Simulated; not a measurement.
## Relaxation: LaAg

Launch command:

```bash
dft run input.yaml --threads 2 --pin off --max-ram 2560MiB --backend cpu --events-out ev --progress --plain --runs-dir out
```

The input file (plane waves):

```yaml
crystal:
  lattice:
    - [3.7543294, -0.04012582, -0.0004339]
    - [-0.04012582, 3.81507371, -0.01905747]
    - [-0.0004339, -0.01905747, 3.88224266]
  atoms:
    - { symbol: Ag, position: [0.994892, 0.006127, 0.992883] }
    - { symbol: La, position: [0.49799, 0.494112, 0.495946] }
kpoints:
  mp_grid: { grid: [5, 5, 5], shift: [0.0, 0.5, 0.0] }
magnetization:
  spin_polarized: false
scf:
  occupations: { method: fermi_dirac }
  lower_state_search: "off"
hamiltonian:
  pseudopotentials: { kind: paw }
  xc: r2scan
basis:
  ecutwfc: 500
  fft_grid_basis: typed
relax:
  max_steps: 60
  cell: { p_target: 0.0 }
output:
  forces: true
  stress: true
  eigenvalues: true
  bader: true
  populations: true
  elf: true
  write_potential: true
  volumetric_format: npy
  dos:
    e_range: [-12, 8]
    de: 0.05
    projected: { site_lists: { Ag: [Ag], La: [La] } }
  write_density: true
checkpoint:
  read: saved_state
```

Origin of the cell: a known structure type with other elements, at an estimated volume, so it need not be a known compound.

The smearing width isn't typed, so it takes its default of 0.1 eV.

The saved state is a converged single point of the same cell.

Steps («new basis» is an SCF on plane waves selected anew at the same cell):

```json
{"step": "1", "ΔF (meV/atom)": "0.0", "max force component (eV/Å)": "0.095", "P (GPa)": "-0.05", "volume (Å³)": "55.60", "SCF iterations": "6", "step was": "accepted"}
{"step": "2", "ΔF (meV/atom)": "-3.4", "max force component (eV/Å)": "0.007", "P (GPa)": "0.03", "volume (Å³)": "55.50", "SCF iterations": "8", "step was": "accepted"}
{"step": "3", "ΔF (meV/atom)": "-4.5", "max force component (eV/Å)": "0.011", "P (GPa)": "0.00", "volume (Å³)": "55.54", "SCF iterations": "8", "step was": "accepted"}
{"step": "4", "ΔF (meV/atom)": "-4.6", "max force component (eV/Å)": "0.000", "P (GPa)": "-0.04", "volume (Å³)": "55.58", "SCF iterations": "7", "step was": "accepted"}
{"step": "5", "ΔF (meV/atom)": "-4.6", "max force component (eV/Å)": "0.000", "P (GPa)": "-0.04", "volume (Å³)": "55.58", "SCF iterations": "6", "step was": "new basis"}
```

Before:

Space group P1 (No. 1); the run's cell has a = 3.755 Å, b = 3.815 Å, c = 3.882 Å, α = 90.57°, β = 90.01°, γ = 91.21°. Shortest distances: Ag–La 3.26 Å.

After:

Space group P4/mmm (No. 123); the run's cell has a = 3.786 Å, b = 3.877 Å, c = 3.786 Å, α = 90.00°, β = 90.00°, γ = 90.00°. Shortest distances: Ag–La 3.31 Å.

```yaml
crystal:
  lattice:
    - [3.78584, -0.00056, 0.00000]
    - [0.00040, 3.87717, 0.00022]
    - [0.00000, -0.00023, 3.78628]
  atoms:
    - { symbol: Ag, position: [0.99645, 0.00010, 0.99442] }
    - { symbol: La, position: [0.49644, 0.50014, 0.49441] }
```

```
Free energy lowered by                                                                 : 4.6 meV/atom
Volume change                                                                          : -0.04 %
Final pressure                                                                         : -0.04 GPa
Relaxation steps listed                                                                : 5
Formation energy (elements under the same functional, gases as molecules, uncorrected) : -0.256 eV/atom
```

Caveats: no spin-orbit coupling, though heavy elements are present; the k mesh is coarse if the cell is a metal.

The run took 62 s on 2 threads of Arm Neoverse V2 (shared host), peak memory 0.52 GiB, from a saved density.
